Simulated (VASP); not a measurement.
# Zn: energy along a vibration (SMASS = -2)

Zn, P4/nmm (no. 129), 2 atoms in the cell. PBE, energy along a line of displacements; PAW potentials Zn (PBE set).

Space group without the displacement: Fm-3m (no. 225); Mode: longitudinal mode at X; Step along the mode (Å): 0.01.

## Input

INCAR:
```
GGA = PE ; PREC = Accurate
ENCUT = 420 ; EDIFF = 1E-7
ALGO = Normal ; LREAL = False
LASPH = True ; ISMEAR = 1
SIGMA = 0.15 ; ISYM = 0
LWAVE = False ; LCHARG = False
IBRION = 0 ; SMASS = -2
POTIM = 1 ; NSW = 9
NELMIN = 4 ; IWAVPR = 11
KPAR = 2
```

KPOINTS:
```
Automatic mesh
0
Gamma
  14 14 10
  0 0 0
```

POSCAR:
```
Zn
1.0
    1.9647760000      1.9647760000      0.0000000000
   -1.9647760000      1.9647760000      0.0000000000
    0.0000000000      0.0000000000      3.9295520000
Zn
2
Direct
    0.0000000000      0.0000000000     -0.0050896387
    0.5000000000      0.5000000000      0.5050896387

    0.0000000000   0.0000000000   0.0050000000
    0.0000000000   0.0000000000  -0.0050000000
```

Commands:
```
cat potpaw_PBE.64/Zn/POTCAR > POTCAR
mpirun -np 2 vasp_std > vasp.out
```

## Result

- Harmonic frequency (THz, negative if unstable): 5.07
- Force constant (eV/Å²): 3.44
- Cubic term (eV/Å³): 0.0
- Quartic term (eV/Å⁴): -3

Energy along the mode:

| Displacement (Å) | Energy (meV) |
|---|---|
| -0.040 | 2.747 |
| -0.030 | 1.547 |
| -0.020 | 0.689 |
| -0.010 | 0.173 |
| 0.000 | 0.000 |
| 0.010 | 0.173 |
| 0.020 | 0.689 |
| 0.030 | 1.547 |
| 0.040 | 2.747 |

OSZICAR:
```
N       E                     dE             d eps       ncg     rms          rms(c)
DAV:   1     0.881547364668E+02    0.88155E+02   -0.11523E+04 32032   0.208E+03
DAV:   2    -0.127527344853E-01   -0.88167E+02   -0.86942E+02 32288   0.280E+02
DAV:   3    -0.236408503002E+01   -0.23513E+01   -0.23478E+01 38440   0.571E+01
DAV:   4    -0.237062305563E+01   -0.65380E-02   -0.65378E-02 36216   0.306E+00
DAV:   5    -0.237063327733E+01   -0.10222E-04   -0.10222E-04 38344   0.983E-02    0.396E+00
DAV:   6    -0.218580743807E+01    0.18483E+00   -0.90297E-01 32136   0.211E+01    0.302E+00
DAV:   7    -0.217715453769E+01    0.86529E-02   -0.27749E-02 39328   0.306E+00    0.154E+00
DAV:   8    -0.217300745284E+01    0.41471E-02   -0.16727E-03 43296   0.618E-01    0.423E-02
DAV:   9    -0.217300955100E+01   -0.20982E-05   -0.20473E-04 43264   0.210E-01    0.340E-02
DAV:  10    -0.217301149450E+01   -0.19435E-05   -0.23619E-05 34208   0.674E-02    0.417E-03
DAV:  11    -0.217301109093E+01    0.40357E-06   -0.53133E-07 35984   0.826E-03    0.885E-04
DAV:  12    -0.217301097950E+01    0.11143E-06   -0.29655E-08 19288   0.266E-03    0.455E-04
[... left out ...]
      7 T=  1311. E= -.20056393E+01 F= -.21750693E+01 E0= -.21750128E+01  EK= 0.16943E+00 SP= 0.00E+00 SK= 0.00E+00
      8 T=  1311. E= -.20047809E+01 F= -.21742109E+01 E0= -.21741664E+01  EK= 0.16943E+00 SP= 0.00E+00 SK= 0.00E+00
[... last step whole ...]
       N       E                     dE             d eps       ncg     rms          rms(c)
DAV:   1    -0.217294755976E+01    0.12633E-02   -0.25297E-01 31624   0.427E+00    0.179E-02
DAV:   2    -0.217301071720E+01   -0.63157E-04   -0.63349E-04 37064   0.315E-01    0.849E-03
DAV:   3    -0.217301078937E+01   -0.72175E-07   -0.15049E-06 36232   0.140E-02    0.357E-03
DAV:   4    -0.217301087584E+01   -0.86463E-07   -0.14823E-07 27904   0.495E-03
      9 T=  1311. E= -.20035809E+01 F= -.21730109E+01 E0= -.21729813E+01  EK= 0.16943E+00 SP= 0.00E+00 SK= 0.00E+00
```

VASP 6.6.1 took 642 s on 2 cores (Intel Xeon Platinum 8375C @ 2.90GHz (Ice Lake)), a shared host.
